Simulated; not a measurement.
# Competing defect configurations in zincblende AlN, charge +2

Calculated with an electronic-structure code (density functional theory, PAW, plane waves); no spin–orbit coupling unless a column names it. Supercell Al32N32Zn, charge +2, a = 8.755 Å, b = 8.755 Å, c = 8.755 Å, α = 90.00°, β = 90.00°, γ = 90.00°, the single k point (¼, ¼, ¼) without its symmetry partners. All starts hold the same atoms, so total energies compare directly. Each was relaxed with PBEsol in a fixed cell; other functionals are single points on PBEsol atoms.

Starts (places in fractions of the cell):
- start 1: an added Zn started as a split pair with an Al atom at (0.500, 0.500, 0.500)
- start 2: Zn started on an Al site and Al started in the widest void, 1.90 Å apart on the ideal sites at (0.500, 0.500, 0.500; 0.375, 0.375, 0.375)
- start 3: Zn started midway between two neighbours at (0.562, 0.562, 0.562)
- start 4: Zn started on a N site and N started in the widest void, 2.19 Å apart on the ideal sites at (0.625, 0.625, 0.625; 0.625, 0.625, 0.375)
- start 5: Zn started in the widest void at (0.375, 0.375, 0.375)
- start 6: Zn started at a second open point at (0.500, 0.500, 0.750)

**Question.** Which start is likely to end lowest, and by about how much?

**Answer.** PBEsol: start 4, start 6 (one structure), by 1.61 eV over the next; r²SCAN: start 4, start 6 (one structure), by 1.73 eV over the next; HSE06: start 4, start 6 (one structure), by 1.69 eV over the next.

| start | PBEsol energy above the lowest (eV) | r²SCAN energy above the lowest (eV) | HSE06 energy above the lowest (eV) | moment (μB; PBEsol, HSE06) | nearest atoms at the end (Å) |
| --- | --- | --- | --- | --- | --- |
| start 1 | 1.83 | 2.05 | 1.98 | 0 (no spin) | N 1.78, N 2.05, N 2.05, Al 2.17 |
| start 2 | 1.82 | 2.05 | 1.95 | 0 (no spin) | N 1.79, Al 2.15, N 2.16, N 2.16 |
| start 3 | 1.82 | 2.05 | 1.96 | 0 (no spin) | N 1.79, N 2.15, N 2.15, Al 2.15 |
| start 4 | 0.00 | 0.00 | 0.00 | 0 (no spin) | N 1.92, N 1.92, N 1.92, N 1.92 |
| start 5 | 1.61 | 1.73 | 1.69 | 0 (no spin) | N 2.15, N 2.15, N 2.15, N 2.16 |
| start 6 | 0.00 | 0.00 | 0.00 | 0 (no spin) | N 1.92, N 1.92, N 1.92, N 1.92 |

The functionals agree on the lowest. By HSE06 the Boltzmann weight of the second against the lowest is about 3e-09 at 1000 K, before site counts and vibrations. In start 4 an atom moved over 1.2 Å, so the end is another structure than the start's name says.

Nearest atoms count from the first placed atom, else from the first vacant site. Each end is a point of small forces, not tested as a minimum, and a lower structure may exist that no start reached.

Cost: 18 timed runs behind this (inputs of 65 atoms) needed 3.9 to 19 s of wall time each (median 9 s), on 7 to 8 threads of Arm Neoverse V2, plus one NVIDIA GB300 GPU for 17 of the runs. Of these: r2SCAN single point (6 runs), 3.9 to 4.3 s each on one NVIDIA GB300 GPU, with 8 threads; PBEsol relaxation (5 runs), 7 to 19 s each on 7 to 8 threads, plus one NVIDIA GB300 GPU for 4 of the runs; HSE06 single point (6 runs), 13 to 15 s each on one NVIDIA GB300 GPU, with 8 threads. Launch command of the longest: `dft run in.yaml --threads 7 --pin off --max-ram 13300MiB --runs-dir r --events-out ev --progress --plain`. This isn't a like-for-like benchmark. The hosts were shared with other jobs. The program was a development build.
